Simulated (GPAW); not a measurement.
# HgSe (Immm) in GPAW: notebook

Aim: see how the results for HgSe move with the level of theory and the settings. Levels: LDA, PBEsol, PBE, RPBE. Tasks: optical spectrum by the Bethe-Salpeter equation.

Program: GPAW 26.7.0. These are calculated values, not measurements. Logs are shortened: lines on timing, memory, paths and dates and some standing lists are left out, and cuts for length are marked. The log counts tension as positive stress, the text compression.

### Step 1. Starting point

The structure is orthorhombic, space group Immm (No. 71). The conventional cell has a = 3.867 Å, b = 5.556 Å, c = 6.461 Å, α = 90.00°, β = 90.00°, γ = 90.00°. Hg (site symmetry mmm) has 2 Se at 1.93 Å as nearest neighbours. Around Se (site symmetry mmm) lie 2 Hg at 1.93 Å.

The cell was built by a generator and needn't be a form met in nature.

### Step 2. Optical spectrum by the Bethe-Salpeter equation, LDA

Input file run.py:

```python
import numpy as np
from ase import Atoms
from ase.dft.bandgap import bandgap
from ase.io import write
from gpaw import GPAW, PW
from gpaw.response.bse import BSE

atoms = Atoms(['Hg', 'Se'],
              cell=[[-1.93371358, 2.77789723, 3.23027646],
                    [1.93371358, -2.77789723, 3.23027646],
                    [1.93371358, 2.77789723, -3.23027646]],
              scaled_positions=[[0.0, 0.5, 0.5],
                                [0.0, 0.0, 0.0]],
              pbc=True)

calc = GPAW(mode=PW(450),
            xc='LDA',
            kpts={'size': (7, 7, 7), 'gamma': True},
            occupations={'name': 'fermi-dirac', 'width': 0.001},
            nbands=18,
            convergence={'density': 1e-06},
            maxiter=150,
            txt='gpaw.txt')
atoms.calc = calc
energy = atoms.get_potential_energy()
calc.write('gs.gpw')
write('result.traj', atoms)
print(f'Energy: {energy:.6f} eV')
print('Fermi level:', round(calc.get_fermi_level(), 4), 'eV')
print(f'Gap: {bandgap(calc)[0]:.4f} eV, direct: {bandgap(calc, direct=True)[0]:.4f} eV')

dense = calc.fixed_density(kpts={'size': (5, 5, 5), 'gamma': True},
                           nbands=58, convergence={'bands': 52, 'eigenstates': 1e-7},
                           update_fermi_level=True, txt='dense.txt')
dense.write('dense.gpw', mode='all')
gap = bandgap(dense, direct=True)[0]
print(f'Direct gap on the dense mesh: {gap:.4f} eV')

bse = BSE('dense.gpw',
          ecut=40,
          valence_bands=range(9, 12),
          conduction_bands=range(12, 14),
          nbands=52,
          mode='BSE',
          integrate_gamma='sphere',
          direction=0,
          txt='bse.txt',
          eshift=1)
bse.get_dielectric_function(w_w=np.linspace(0, 13, 261), eta=0.1, filename='bse.csv', write_eig='eig.dat')
_, energies, weights = np.loadtxt('eig.dat', unpack=True)
bright = energies[weights > 1e-3 * weights.max()]
print(f'Lowest exciton {energies.min():.4f} eV, lowest bright one {bright.min():.4f} eV')
```

Potentials or basis: the program's PAW data sets (release 1.2.1) made for this functional, pw.

Command:

```sh
OMP_NUM_THREADS=1 python run.py
```

gpaw.txt:

```text
__  _  _
 | _ |_)|_||  |
 |__||  | ||/\| - 26.7.0

Input parameters:
  mode=PW(ecut=450.00000000000006),
  convergence={'density': 1e-06},
  kpts=MonkhorstPack(size=(7, 7, 7), gamma=True),
  maxiter=150,
  nbands=18,
  occupations=Occupations(name='fermi-dirac', width=0.001),
  xc=XC(name='LDA')

Diagonalizing LCAO Hamiltonian
Converting LCAO to pw mode

       Se   Hg

Atoms  # Å, Bohr magnetons
|   | symbol |        x |        y |        z |    initial magnetic moments |
|---|--------|----------|----------|----------|-----------------------------|
| 0 |     Hg | 1.933714 | 0.000000 | 0.000000 | ( 0.0000,  0.0000,  0.0000) |
| 1 |     Se | 0.000000 | 0.000000 | 0.000000 | ( 0.0000,  0.0000,  0.0000) |

Unit cell  # Å
| periodic |         x |         y |         z |  lengths |     angles |
|----------|-----------|-----------|-----------|----------|------------|
|      yes | -1.933714 |  2.777897 |  3.230276 | 4.678744 | 131.175697 |
|      yes |  1.933714 | -2.777897 |  3.230276 | 4.678744 | 107.156114 |
|      yes |  1.933714 |  2.777897 | -3.230276 | 4.678744 |  92.674019 |

Number of symmetries: 8
Symmetry operations  # r_c * U_cc + t_c -> r_c
|   | kind |            matrix            |
|---|------|------------------------------|
| 0 |  σ   |  1, 1, 1,  0, 0,-1,  0,-1, 0 |
| 1 |  E   |  1, 0, 0,  0, 1, 0,  0, 0, 1 |
| 2 |  C2  |  0, 1, 0,  1, 0, 0, -1,-1,-1 |
| 3 |  C2  |  0, 0, 1, -1,-1,-1,  1, 0, 0 |
| 4 |  σ   |  0, 0,-1,  1, 1, 1, -1, 0, 0 |
| 5 |  σ   |  0,-1, 0, -1, 0, 0,  1, 1, 1 |
| 6 |  i   | -1, 0, 0,  0,-1, 0,  0, 0,-1 |
| 7 |  C2  | -1,-1,-1,  0, 0, 1,  0, 1, 0 |

BZ-sampling:
  Number of BZ points: 343
  Number of IBZ points: 64

  Monkhorst-Pack size: [7, 7, 7]
  Monkhorst-Pack shift: [0, 0, 0]

K-points  # in reciprocal-cell coordinates
|     |                                coordinates |     weight |
|-----|--------------------------------------------|------------|
|   0 | (  0.00000000,   0.00000000,   0.00000000) | 0.00291545 |
|   1 | (  0.14285714,  -0.14285714,  -0.14285714) | 0.00583090 |
|   2 | (  0.14285714,  -0.14285714,   0.00000000) | 0.01166181 |
|   3 | (  0.14285714,  -0.14285714,   0.14285714) | 0.00583090 |
|   4 | (  0.14285714,   0.00000000,  -0.14285714) | 0.01166181 |
|   5 | (  0.14285714,   0.00000000,   0.00000000) | 0.01166181 |
|   6 | (  0.14285714,   0.14285714,  -0.14285714) | 0.00583090 |
|   7 | (  0.28571429,  -0.28571429,  -0.28571429) | 0.00583090 |
|   8 | (  0.28571429,  -0.28571429,  -0.14285714) | 0.01166181 |
|   9 | (  0.28571429,  -0.28571429,   0.00000000) | 0.01166181 |
| ... |                                            |            |
|  63 | (  0.42857143,   0.42857143,   0.42857143) | 0.02332362 |

Plane wave coefficients: 1523
Cutoff: 450.00000000000006 eV

Spin-components: 1 (collinear spins)
Bands:           18
Projectors:      11
Spin-degeneracy: 2
Datatype:        complex128

Parallelization:
  kpt:    1
  domain: 1
  band:   1

Density:
  Valence electrons: 24.0
  Components: 1
  Grid points: [24 24 24]
  Charge: 0.0  # |e|

Potential:
  Grid points: [24 24 24]

species:
  Hg:
    name:    Mercury
    Z:       80.0
    valence: 18
    core:    62
    charge:  0.0  # [|e|]
    compensation charges:
      type: gauss
      rc: 0.41  # [Å]
      lmax: 2
    cutoffs:
      filter: 2.17  # [Å]
      core: 2.06  # [Å]
    projectors
    | kind |    occ | energy [eV] | rcut [Å] |
    |------|--------|-------------|----------|
    |   6s |  2.000 |      -7.094 |    1.307 |
    |   5p |  6.000 |     -66.817 |    1.291 |
    |   6p |  0.000 |      -1.195 |    1.291 |
    |   5d | 10.000 |     -10.099 |    1.302 |
    |    s |        |      20.118 |    1.307 |
    |    d |        |      17.112 |    1.302 |

    Using partial waves for Hg as LCAO basis

  Se:
    name:    Selenium
    Z:       34.0
    valence: 6
    core:    28
    charge:  0.0  # [|e|]
    compensation charges:
      type: gauss
      rc: 0.27  # [Å]
      lmax: 2
    cutoffs:
      filter: 1.77  # [Å]
      core: 2.67  # [Å]
    projectors
    | kind |    occ | energy [eV] | rcut [Å] |
    |------|--------|-------------|----------|
    |   4s |  2.000 |     -17.472 |    0.847 |
    |   4p |  4.000 |      -6.656 |    1.005 |
    |    s |        |       9.739 |    0.847 |
    |    p |        |      20.555 |    1.005 |
    |    d |        |       0.000 |    0.847 |

    Using partial waves for Se as LCAO basis

Reference energy: -598882.134720  # eV

eigensolver:
  PPCG
  Converge bands: occupied
  niter=2

density mixing:
  MSR1-Mixer
  Pratt-step length: 0.05
  Maximum mixing coefficient: 0.75
  Old densities: 10
  SVD Regularization: 0.005
  Good broyden scale: 1.0
  Trust region scale: 1.0
  Backstep threshold: 4.0
  History deletion threshold: 6.0
  Fourier metric: weight=20.0, sigma=0.015

occupation numbers:
  Fermi-Dirac:
    width: 0.0010  # eV

poisson solver:
  ecut: 3600.0000000000005  # eV

xc functional:
  name: None

convergence criteria:
- Maximum integral of absolute [dens]ity change: 1e-06 electrons / valence electron
- Maximum [total energy] change in last 3 cyles: 0.0005 eV / valence electron
- Maximum integral of absolute [eigenst]ate change: 4e-08 eV^2 / valence electron
maximum number of iterations: 150

SCF iterations
|iter     | |      energy | eigst |  dens |
|---------|-|-------------|-------|-------|
|iter:   1| |   -0.093312 | +0.22 |       |
|iter:   2| |    0.073027 | -1.48 | -1.24 |
|iter:   3| |    0.760128 | -1.26 | -1.29 |
|iter:   4| |    0.768471 | -2.46 | -1.87 |
|iter:   5| |    0.763685c| -2.77 | -2.20 |
|iter:   6| |    0.763503c| -4.28 | -3.15 |
|iter:   7| |    0.763474c| -4.80 | -3.48 |
|iter:   8| |    0.763471c| -6.00 | -4.19 |
|iter:   9| |    0.763471c| -6.90 | -4.72 |
|iter:  10| |    0.763471c| -7.59c| -5.34 |
|iter:  11| |    0.763471c| -7.97c| -6.00c|

Converged in 11 steps
Energy contributions relative to reference atoms: (reference = -598882.134720)

Energy contributions:
  Kinetic:         130.996788
  Coulomb:        -109.455629
  Zero:             -2.534764
  External:          0.000000
  Xc:              -18.242924
  Entropy:          -0.000000
  Spinorbit:         0.000000
  ----------------------------
  Free energy:       0.763471
  Extrapolated:      0.763471

dipole moment: (-13.966481, -0.429249, -0.499152)  # |e|*Ang

Fermi level: 4.015
Eigenvalues  # (at kpt = [0.000, 0.000, 0.000])
| band index |      eig [eV] | occ [0-2] |
|------------|---------------|-----------|
|          0 |       -63.479 |     2.000 |
|        ... |               |           |
|          4 |        -6.897 |     2.000 |
|          5 |        -6.892 |     2.000 |
|          6 |        -5.436 |     2.000 |
|          7 |        -5.340 |     2.000 |
|          8 |        -5.082 |     2.000 |
|          9 |        -1.103 |     2.000 |
|         10 |        -0.329 |     2.000 |
|         11 |        -0.212 |     2.000 |
|         12 |         4.701 |     0.000 |
|         13 |         7.693 |     0.000 |
|         14 |         8.969 |     0.000 |
|         15 |         9.996 |     0.000 |
|         16 |        10.308 |     0.000 |
|         17 |        13.556 |     0.000 |

Gap: 2.034 eV
Transition (v -> c):
  (s=0, k=12, n=11, [0.29, -0.14, -0.29]) -> (s=0, k=0, n=12, [0.00, 0.00, 0.00])
Direct/indirect transitions are different
Direct gap: 2.492 eV
Transition at: (s=0, k=26, n=11, [0.43, -0.43, 0.00])
# Writing to gs.gpw (mode='')
```

Wall time 10 min (1 thread of Arm Neoverse V1, shared host); peak memory 0.39 GiB.

What came out:

```
Free energy                              : 0.7635 eV
Band gap on the k mesh, mean-field level : 2.03 eV, indirect (least direct gap 2.49 eV)
Exciton binding energy                   : 0.91 eV
```

Lowest exciton energies (eV): 3.03, 3.05, 3.25, 3.26, 3.28, 3.29, 3.42, 3.44

Caveat: the band lists can cut through equal levels, which moves peak heights; the k mesh is coarse; on so coarse a mesh excitons come out too strongly bound; on this mesh the treatment of q = 0 moves the result by about a tenth of an eV; the long-wavelength limit can be off by several per cent where d states take part; the static dielectric constant lacks the antiresonant part and is too small; spectra need much finer meshes, so this one isn't converged; spin-orbit coupling is left out, which moves the levels of the heavy elements; an odd mesh through Γ misses points on the zone boundary, where band edges often lie.

### Step 3. Optical spectrum by the Bethe-Salpeter equation, PBEsol

run.py: that of step 2 with these lines changed.

```diff
@@ -4,4 +4,6 @@
 from ase.io import write
-from gpaw import GPAW, PW
+from gpaw import GPAW, PW, setup_paths
 from gpaw.response.bse import BSE
+
+setup_paths.insert(0, '.')
 
@@ -16,3 +18,3 @@
 calc = GPAW(mode=PW(450),
-            xc='LDA',
+            xc='PBEsol',
             kpts={'size': (7, 7, 7), 'gamma': True},
```

Potentials or basis: PAW data sets generated in the run's folder for this functional, pw.

Command:

```sh
gpaw-setup -x -f PBEsol Hg Se
OMP_NUM_THREADS=1 python run.py
```

gpaw.txt:

```text
__  _  _
 | _ |_)|_||  |
 |__||  | ||/\| - 26.7.0

Input parameters:
  mode=PW(ecut=450.00000000000006),
  convergence={'density': 1e-06},
  kpts=MonkhorstPack(size=(7, 7, 7), gamma=True),
  maxiter=150,
  nbands=18,
  occupations=Occupations(name='fermi-dirac', width=0.001),
  xc=XC(name='PBEsol')

Diagonalizing LCAO Hamiltonian
Converting LCAO to pw mode

       Se   Hg

Atoms  # Å, Bohr magnetons
|   | symbol |        x |        y |        z |    initial magnetic moments |
|---|--------|----------|----------|----------|-----------------------------|
| 0 |     Hg | 1.933714 | 0.000000 | 0.000000 | ( 0.0000,  0.0000,  0.0000) |
| 1 |     Se | 0.000000 | 0.000000 | 0.000000 | ( 0.0000,  0.0000,  0.0000) |

Unit cell  # Å
| periodic |         x |         y |         z |  lengths |     angles |
|----------|-----------|-----------|-----------|----------|------------|
|      yes | -1.933714 |  2.777897 |  3.230276 | 4.678744 | 131.175697 |
|      yes |  1.933714 | -2.777897 |  3.230276 | 4.678744 | 107.156114 |
|      yes |  1.933714 |  2.777897 | -3.230276 | 4.678744 |  92.674019 |

Number of symmetries: 8
Symmetry operations  # r_c * U_cc + t_c -> r_c
|   | kind |            matrix            |
|---|------|------------------------------|
| 0 |  σ   |  1, 1, 1,  0, 0,-1,  0,-1, 0 |
| 1 |  E   |  1, 0, 0,  0, 1, 0,  0, 0, 1 |
| 2 |  C2  |  0, 1, 0,  1, 0, 0, -1,-1,-1 |
| 3 |  C2  |  0, 0, 1, -1,-1,-1,  1, 0, 0 |
| 4 |  σ   |  0, 0,-1,  1, 1, 1, -1, 0, 0 |
| 5 |  σ   |  0,-1, 0, -1, 0, 0,  1, 1, 1 |
| 6 |  i   | -1, 0, 0,  0,-1, 0,  0, 0,-1 |
| 7 |  C2  | -1,-1,-1,  0, 0, 1,  0, 1, 0 |

BZ-sampling:
  Number of BZ points: 343
  Number of IBZ points: 64

  Monkhorst-Pack size: [7, 7, 7]
  Monkhorst-Pack shift: [0, 0, 0]

K-points  # in reciprocal-cell coordinates
|     |                                coordinates |     weight |
|-----|--------------------------------------------|------------|
|   0 | (  0.00000000,   0.00000000,   0.00000000) | 0.00291545 |
|   1 | (  0.14285714,  -0.14285714,  -0.14285714) | 0.00583090 |
|   2 | (  0.14285714,  -0.14285714,   0.00000000) | 0.01166181 |
|   3 | (  0.14285714,  -0.14285714,   0.14285714) | 0.00583090 |
|   4 | (  0.14285714,   0.00000000,  -0.14285714) | 0.01166181 |
|   5 | (  0.14285714,   0.00000000,   0.00000000) | 0.01166181 |
|   6 | (  0.14285714,   0.14285714,  -0.14285714) | 0.00583090 |
|   7 | (  0.28571429,  -0.28571429,  -0.28571429) | 0.00583090 |
|   8 | (  0.28571429,  -0.28571429,  -0.14285714) | 0.01166181 |
|   9 | (  0.28571429,  -0.28571429,   0.00000000) | 0.01166181 |
| ... |                                            |            |
|  63 | (  0.42857143,   0.42857143,   0.42857143) | 0.02332362 |

Plane wave coefficients: 1523
Cutoff: 450.00000000000006 eV

Spin-components: 1 (collinear spins)
Bands:           18
Projectors:      11
Spin-degeneracy: 2
Datatype:        complex128

Parallelization:
  kpt:    1
  domain: 1
  band:   1

Density:
  Valence electrons: 24.0
  Components: 1
  Grid points: [24 24 24]
  Charge: 0.0  # |e|

Potential:
  Grid points: [24 24 24]

species:
  Hg:
    name:    Mercury
    Z:       80.0
    valence: 18
    core:    62
    charge:  0.0  # [|e|]
    compensation charges:
      type: gauss
      rc: 0.41  # [Å]
      lmax: 2
    cutoffs:
      filter: 2.17  # [Å]
      core: 2.06  # [Å]
    projectors
    | kind |    occ | energy [eV] | rcut [Å] |
    |------|--------|-------------|----------|
    |   6s |  2.000 |      -6.832 |    1.307 |
    |   5p |  6.000 |     -66.590 |    1.291 |
    |   6p |  0.000 |      -1.002 |    1.291 |
    |   5d | 10.000 |      -9.910 |    1.302 |
    |    s |        |      20.379 |    1.307 |
    |    d |        |      17.301 |    1.302 |

    Using partial waves for Hg as LCAO basis

  Se:
    name:    Selenium
    Z:       34.0
    valence: 6
    core:    28
    charge:  0.0  # [|e|]
    compensation charges:
      type: gauss
      rc: 0.27  # [Å]
      lmax: 2
    cutoffs:
      filter: 1.77  # [Å]
      core: 2.67  # [Å]
    projectors
    | kind |    occ | energy [eV] | rcut [Å] |
    |------|--------|-------------|----------|
    |   4s |  2.000 |     -17.281 |    0.847 |
    |   4p |  4.000 |      -6.511 |    1.005 |
    |    s |        |       9.930 |    0.847 |
    |    p |        |      20.700 |    1.005 |
    |    d |        |       0.000 |    0.847 |

    Using partial waves for Se as LCAO basis

Reference energy: -599068.620163  # eV

eigensolver:
  PPCG
  Converge bands: occupied
  niter=2

density mixing:
  MSR1-Mixer
  Pratt-step length: 0.05
  Maximum mixing coefficient: 0.75
  Old densities: 10
  SVD Regularization: 0.005
  Good broyden scale: 1.0
  Trust region scale: 1.0
  Backstep threshold: 4.0
  History deletion threshold: 6.0
  Fourier metric: weight=20.0, sigma=0.015

occupation numbers:
  Fermi-Dirac:
    width: 0.0010  # eV

poisson solver:
  ecut: 3600.0000000000005  # eV

xc functional:
  name: PBEsol with 2 nearest neighbor stencil

convergence criteria:
- Maximum integral of absolute [dens]ity change: 1e-06 electrons / valence electron
- Maximum [total energy] change in last 3 cyles: 0.0005 eV / valence electron
- Maximum integral of absolute [eigenst]ate change: 4e-08 eV^2 / valence electron
maximum number of iterations: 150

SCF iterations
|iter     | |      energy | eigst |  dens |
|---------|-|-------------|-------|-------|
|iter:   1| |    0.972959 | +0.23 |       |
|iter:   2| |    1.131390 | -1.48 | -1.24 |
|iter:   3| |    1.772521 | -1.21 | -1.28 |
|iter:   4| |    1.768486 | -2.31 | -1.86 |
|iter:   5| |    1.757618 | -2.59 | -2.19 |
|iter:   6| |    1.757101c| -3.97 | -3.12 |
|iter:   7| |    1.756919c| -4.26 | -3.39 |
|iter:   8| |    1.756915c| -5.68 | -4.21 |
|iter:   9| |    1.756914c| -6.18 | -4.73 |
|iter:  10| |    1.756914c| -7.41c| -5.30 |
|iter:  11| |    1.756914c| -7.67c| -5.66 |
|iter:  12| |    1.756914c| -8.24c| -6.34c|

Converged in 12 steps
Energy contributions relative to reference atoms: (reference = -599068.620163)

Energy contributions:
  Kinetic:         128.746025
  Coulomb:        -107.181024
  Zero:             -2.488307
  External:          0.000000
  Xc:              -17.319780
  Entropy:          -0.000000
  Spinorbit:         0.000000
  ----------------------------
  Free energy:       1.756914
  Extrapolated:      1.756914

dipole moment: (-13.931723, -0.435078, -0.505931)  # |e|*Ang

Fermi level: 4.256
Eigenvalues  # (at kpt = [0.000, 0.000, 0.000])
| band index |      eig [eV] | occ [0-2] |
|------------|---------------|-----------|
|          0 |       -63.259 |     2.000 |
|        ... |               |           |
|          4 |        -6.703 |     2.000 |
|          5 |        -6.698 |     2.000 |
|          6 |        -5.245 |     2.000 |
|          7 |        -5.152 |     2.000 |
|          8 |        -4.862 |     2.000 |
|          9 |        -0.840 |     2.000 |
|         10 |        -0.133 |     2.000 |
|         11 |        -0.016 |     2.000 |
|         12 |         5.027 |     0.000 |
|         13 |         8.016 |     0.000 |
|         14 |         9.236 |     0.000 |
|         15 |        10.313 |     0.000 |
|         16 |        10.610 |     0.000 |
|         17 |        13.685 |     0.000 |

Gap: 2.173 eV
Transition (v -> c):
  (s=0, k=12, n=11, [0.29, -0.14, -0.29]) -> (s=0, k=0, n=12, [0.00, 0.00, 0.00])
Direct/indirect transitions are different
Direct gap: 2.598 eV
Transition at: (s=0, k=26, n=11, [0.43, -0.43, 0.00])
# Writing to gs.gpw (mode='')
```

Wall time 10 min (1 thread of Arm Neoverse V1, shared host); peak memory 0.4 GiB.

Results:

```
Free energy                              : 1.7569 eV
Band gap on the k mesh, mean-field level : 2.17 eV, indirect (least direct gap 2.60 eV)
Exciton binding energy                   : 0.96 eV
```

Lowest exciton energies (eV): 3.08, 3.11, 3.30, 3.31, 3.35, 3.36, 3.49, 3.51

Caveat: the band lists can cut through equal levels, which moves peak heights; the k mesh is coarse; on so coarse a mesh excitons come out too strongly bound; on this mesh the treatment of q = 0 moves the result by about a tenth of an eV; the long-wavelength limit can be off by several per cent where d states take part; the static dielectric constant lacks the antiresonant part and is too small; spectra need much finer meshes, so this one isn't converged; spin-orbit coupling is left out, which moves the levels of the heavy elements; an odd mesh through Γ misses points on the zone boundary, where band edges often lie.

(Continued in part 2 of 2.)
